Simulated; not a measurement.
**YPb3: what a change of element does**

Level of theory: DFT, PBE, scalar-relativistic, spin polarisation where moments were expected; plane waves to 420 eV with PAW datasets, Gaussian smearing of 0.05 eV.

YPb3 was relaxed to zero pressure in the AuCu3-type structure.

The structure is cubic, space group Pm-3m (No. 221). The conventional cell has a = 4.898 Å, b = 4.898 Å, c = 4.898 Å, α = 90.00°, β = 90.00°, γ = 90.00°. Y (site symmetry m-3m) has 12 Pb at 3.46 Å as nearest neighbours. Pb (site symmetry 4/mmm) is surrounded by 4 Y at 3.46 Å and 8 Pb at 3.46 Å. Neighbours are those within 15 % of a site's shortest distance, so a longer bond may be listed from one end only.

Results for YPb3: a (Å) 4.898, V (Å³/atom) 29.38, shortest unlike bond (Å) 3.46, gap (eV) metal, B0 (GPa) 49, E_f (eV/atom) -0.29.

Problem. All Pb is replaced by Sn and the cell relaxed again in the same space group. What comes out?

Solution. YSn3: a (Å) 4.725, V (Å³/atom) 26.38, shortest unlike bond (Å) 3.34, gap (eV) metal, B0 (GPa) 57, E_f (eV/atom) -0.46.

The volume changes by −10.2 %, or −3.5 % in mean length, and the shortest unlike bond by -0.12 Å. The bulk modulus goes from 49.4 to 57.4 GPa, as V^−1.4: with like bonding the larger cell is the softer. The formation energy moves by -0.17 eV/atom, so YSn3 is the more strongly bound against its own elements.

Spin–orbit coupling is left out, which matters for the heaviest elements here. E_f is the formation energy from the elements run alike, at 0 K, without zero-point energy; it is good to about 0.01 eV/atom as a calculation.

All runs used the PAW datasets of the set soft_2.

Timing: 16 of the runs behind this (PBE single point; inputs of 4 atoms) needed 3.2 to 29 s of wall time each (median 3.9 s), on 2 threads of Arm Neoverse V1 or Arm Neoverse V2. Launch command: `dft run input.yaml --threads 2 --pin off --max-ram 2662MiB --backend cpu --events-out ev --progress --plain --runs-dir out`. The hosts were shared, so the times are rough. The program was a development build.
